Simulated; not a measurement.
Structure optimisation: nickel, bcc

These are results of DFT, PBE, plane waves (420 eV) with PAW, scalar-relativistic, not measurements.

k-point mesh 16×16×16, Fermi-Dirac smearing 0.1 eV, no spin polarisation. Cell and atoms relax.

Starting structure:

```yaml
crystal:
  lattice:
    - [-1.39845, 1.39845, 1.39845]
    - [1.39845, -1.39845, 1.39845]
    - [1.39845, 1.39845, -1.39845]
  atoms:
    - { symbol: Ni, position: [0.00000, 0.00000, 0.00000] }
```

Q: What cell does the relaxation end in?

A: Im-3m with a = 2.796 Å; 10.93 Å³ per atom against 10.94 at the start (-0.1 %).

Q: How much energy does the relaxation gain?

A: 0.0 meV per atom.

Spin polarisation is off here; a magnetic state may lie lower.

The PBE relaxation behind this took 13 s on one thread (processor not recorded). The program was a development build.
